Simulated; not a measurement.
Input

```yaml
crystal:
  lattice:
    - [3.1554256564, 0.0, 0.0]
    - [0.0, 3.1554256564, 0.0]
    - [0.0, 0.0, 3.1554256564]
  atoms:
    - { symbol: Sn, position: [0.0, 0.0, 0.0] }
hamiltonian:
  xc: rpbe
  pseudopotentials:
    kind: paw
    paw:
      Sn: "pseudopotentials/Sn.paw"
basis:
  ecutwfc: 420
  fft_grid_basis: typed
kpoints:
  mp_grid: { grid: [11, 11, 11], shift: [0, 0, 0] }
magnetization:
  spin_polarized: false
scf:
  occupations: { method: fermi_dirac, width: 0.1 }
  lower_state_search: "off"
output:
  stress: true
```

and its output:

```
Engine: dft, aarch64-unknown-linux-gnu
Pseudopotentials: kind: paw
Pseudopotential: Sn, paw, valence charge 14, recommended cutoff 420 eV (normal) 
Functional definition: RPBE
  parameter kappa = 0.804
  parameter beta = 0.06672455060314922
  exchange = rpbe_x(kappa = kappa, mu = beta*pi^2/3)
  correlation = pbe_c(beta = beta)
Crystal: 1 atoms, lattice volume = 31.418 Å³
Basis set: ecut = 420 eV, 619 PW (Γ)
Bands: 11, of which v1, the nominal top of the filled ones, is band 7 counted from 1 (6 counted from 0)
Symmetry: 48 space group operations
Space group: Pm-3m (ITA 221), of the structure as read, at distance tolerance 3.2e-5 Å
k-points: 56 of 1331
Non-local potential: Sn, projectors of the file, l = 0: 2, l = 1: 2, l = 2: 2, l = 3: 2
PAW form: soft (Blöchl's): semilocal exchange-correlation on the pseudo side does not see the compensation charge
PAW frozen core: Sn, regenerated for the run's functional, and the local potential with it (the file was generated under x = pbe(κ = 0.804, μ = 0.2195149727645171), c = pbe(β = 0.06672455060314922))
PAW one-centre angular grid: Sn, 590 points (default); XC on 64 Gauss nodes
Initial density: superposition of atomic densities (neutral atoms: chi_scale 0, normalization atom), corrected by the library's trained network
Initial wavefunctions: pseudopotential atomic-orbital guess
Functional: x = rpbe, c = pbe(β = 0.06672455060314922)
SCF iter   1: F=—  HF=-6032.686867 eV  |F-HF|=—  |Δ(HF+E_count)|=         —  Δρ=2.57e-3  dr2=1.14e-3  ethr=1.77e-3  ⟨swp⟩=5.1  Hψ=3711  notcnv=0
SCF iter   2: F=—  HF=-6032.685972 eV  |F-HF|=—  |Δ(HF+E_count)|=   8.96e-4  Δρ=1.08e-3  dr2=2.65e-4  ethr=8.13e-6  ⟨swp⟩=2.0  Hψ=1391  notcnv=0
SCF iter   3: F=—  HF=-6032.685980 eV  |F-HF|=—  |Δ(HF+E_count)|=   8.21e-6  Δρ=3.40e-4  dr2=2.58e-5  ethr=1.90e-6  ⟨swp⟩=1.0  Hψ=612  notcnv=0
SCF iter   4: F=—  HF=-6032.685981 eV  |F-HF|=—  |Δ(HF+E_count)|=   1.11e-6  Δρ=3.26e-5  dr2=1.77e-7  ethr=1.84e-7  ⟨swp⟩=2.3  Hψ=1003  notcnv=0
iter 5 did not close the SCF: its close was put off for the readings that it lacked (scf_convergence_deferred on its scf_iter line)
SCF iter   5: F=-6032.685981 eV  HF=-6032.685981 eV  |F-HF|=7.73e-9  |Δ(HF+E_count)|=   3.29e-7  Δρ=5.84e-6  dr2=6.67e-9  ethr=1.26e-9  ⟨swp⟩=2.0  Hψ=725  notcnv=0
SCF iter   6: F=-6032.685981 eV  HF=-6032.685981 eV  |F-HF|=5.00e-11  |Δ(HF+E_count)|=   3.72e-9  Δρ=5.21e-7  dr2=4.91e-11  ethr=4.76e-11  ⟨swp⟩=2.0  Hψ=1949  notcnv=0
SCF 1 converged in 6 iterations: F = -6032.685981 eV  dr2 = 4.91e-11
SCF converged after 6 iterations
Free energy (F): -6032.685981 eV
Harris-Foulkes:  -6032.685981 eV  (|F-HF|=5.00e-11)
Internal energy: -6032.661523 eV  (E = F + TS)
E sigma→0 (E₀):  -6032.673752 eV
Entropy (-TS):   -0.024458 eV (-24.458 meV/atom)
Fermi energy:    8.651835 eV
--- Per-component energies (eV) ---
  E_band       = -108.184107
  E_kinetic    = 184.960282
  E_local      = -967.222557  (includes V_loc(G=0)·N_el)
  E_nonlocal   = -33.162413
  E_hartree    = 578.230125
  E_xc         = -382.483489
  E_vxc        = -94.384241  (∫ρ·V_xc dr)
  E_paw        = -4144.117351  (= ΣΔE_a)
  E_vpaw       = -354.835712  (= ΣTr[D̂ρ^β])
  E_aug_tail   = -0.000000  (compensation charges beyond the density's cutoff)
  E_ewald      = -1268.892398
  E_core_change = 0.026277  (= ΣΔE_core)
  E_smearing   = -0.024458  (= −TS)
  E_closure    = 0.000000  (closes the sum)
  Σ components = -6032.685981   (vs F -6032.685981, Δ=0.00e0)
--- Stress (GPa, compression-positive) ---
       -1.162182       0.000000      -0.000000
        0.000000      -1.162182       0.000000
        0.000000       0.000000      -1.162182
  P = ⅓ Tr σ = -1.1622 GPa (-11.622 kbar)
```

Timing: the RPBE equation of state behind this took 0.61 s of wall time on 2 threads of Arm Neoverse V2. The host was shared, so the time is rough. The program was a development build.
